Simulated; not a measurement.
## Calculated electric field gradients for Ag at a changed volume

The cell is a COD entry, relaxed with PBE at fixed cell and then changed (volume scaled by 0.96, ions relaxed).

```yaml
crystal:
  lattice:
    - [2.89040, 0.00000, 0.00000]
    - [-1.44520, 2.50316, 0.00000]
    - [0.00000, 0.00000, 4.72526]
  atoms:
    - { symbol: Ag, position: [0.33333, 0.66667, 0.25000] }
    - { symbol: Ag, position: [0.66667, 0.33333, 0.75000] }
```

Atom numbers follow the list; atoms alike are taken as one site, whose name carries the number of the first.

The numbers come from a DFT calculation (PBE, plane waves and PAW, scalar-relativistic, 420 eV cutoff, Γ-centred 18×18×10 k-points, Fermi–Dirac smearing 0.05 eV).

Conventions: |V_zz| ≥ |V_yy| ≥ |V_xx|, η = (V_xx − V_yy)/V_zz, C_Q = eQV_zz/h.

```json
{"site": "Ag", "atoms (order as listed)": "1, 2", "first shell": "12 Ag at 2.89 Å", "V_xx, V_yy, V_zz (10²¹ V/m²)": "-0.056, -0.056, 0.11", "η": "0.00", "C_Q (MHz)": "–"}
```

An axis of threefold or higher order runs through Ag, so V_zz lies along it and η is zero.

Ag has no stable isotope with a ground-state quadrupole moment in the table, so no C_Q is given.

The run finds no gap above 0.1 eV (a metal, or nearly one), so the gradients can move by 10 % or more with the k-mesh. Without spin–orbit coupling (the program notes it for Ag) the gradients can shift by some per cent, and by up to a factor of two, as the program warns.

The relaxation (1 step) took 10 s of wall time (8.4 s of CPU time) and 0.48 GiB at its peak, on 1 thread of Intel Xeon 6975P-C (Granite Rapids) (x86_64; 16 cores open to the job, memory cap 3.0 GiB, no GPU), a shared host with a load of 2.2 a core.
